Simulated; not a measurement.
Method: PBE, no spin polarisation; PAW, plane waves to 420 eV, 6×6×6 Γ-centred mesh, fermi-dirac occupations (width 0.1 eV), atoms fixed.

Computed maps in the lattice plane spanned by a (left to right, 5.31 Å, 16 points from zero) and b (bottom to top, 5.34 Å, 16 points from zero), 90° apart, at height 0.230 along c. The fields are smooth PAW ones with compensation charges, not the true ones near nuclei.

Valence density. Digits on a logarithmic scale: 0 up to 0.03 e/Å³, each further digit a factor of 1.6, 9 from 1.3 e/Å³ up:
```
7787653333433345
4555443456665434
3333234678887533
1111124799998642
0000025798099641
0000024799798631
0000013689997520
0000002467775310
0000000234443100
1222100011210000
4555420000000002
6887641000000024
8999853000000136
9849863100000247
9969964200000257
8999864211112346
```

ELF. Ten even steps from '0' (0.00) to '9' (0.91):
```
8999851124442127
6777521478886313
1232113899999721
0000016998789840
0000027995279851
0000026997589851
0000015899999730
0000002799998610
0000000368886100
3565200013431000
7998730000000004
9999962000000037
9999984000000158
9637985100000269
9637985100000269
9889983000100158
```

The cell is BeCl2. Which atoms lie within 0.2 Å of this plane, and where (fractions of a and b)?

Cl at (0.12, 0.10), Cl at (0.62, 0.67). The whole cell:
```
Cl Be
1.0
     0.00000    0.00000    5.31118
     5.33609    0.00000    0.00000
     2.66805    4.98492   -2.65559
Cl Be
4 2
Direct
  0.11501 0.09919 0.23002
  0.88499 0.90081 0.76998
  0.38499 0.32921 0.76998
  0.61501 0.67079 0.23002
  0.25000 0.00000 0.00000
  0.75000 0.00000 0.00000
```

Origin: a known structure type with other elements, at an estimated volume, so it need not be a known compound.

Time and hardware: the run behind this (6 atoms in its input) took 58 s on one thread (processor not recorded). The program was a development build.
